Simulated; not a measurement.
**Notes on Ti3Ni**

```xyz
4
Lattice="4.0646 0.0000 0.0000 0.0000 4.0646 0.0000 0.0000 0.0000 3.5132" Properties=species:S:1:pos:R:3 pbc="T T T"
Ti    2.0323    2.0323    0.0000
Ni    0.0000    0.0000    0.0000
Ti    0.0000    2.0323    1.7566
Ti    2.0323    0.0000    1.7566
```

Method: PBE, no spin polarisation; PAW, plane waves to 420 eV, 8×8×10 Γ-centred mesh, fermi-dirac occupations (width 0.1 eV), atoms fixed.

**Stress.** The pressure is 7.3 GPa (compression positive), so with the atoms held at these fractions the cell would first expand. The principal stresses 6.2, 7.8, 7.8 GPa differ, so its shape would change too.
**At the Fermi level.** It is a metal, with about 7.2 states/eV a cell as the mean within 0.25 eV of the Fermi level, mostly Ti d (79 %).
**Forces.** The forces vanish by the symmetry of the sites.
**Formation energy.** -0.07 eV an atom against the elements' usual phases (free molecules for gases, crystals otherwise, with no correction for O₂ or N₂), so it is bound against them; other compounds may still compete. Relaxing would lower it.
**Charges.** Bader charges in e: Ti +0.42 to +0.65, Ni -1.72. In the mean Ti gives up most and Ni takes most.

Origin: a known structure type with other elements, at an estimated volume, so it need not be a known compound. Caveats: no spin polarisation, so a magnetic state may lie lower.

Run time: the run behind this (4 atoms in its input) needed 24 s of wall time on one thread (processor not recorded). The program was a development build.
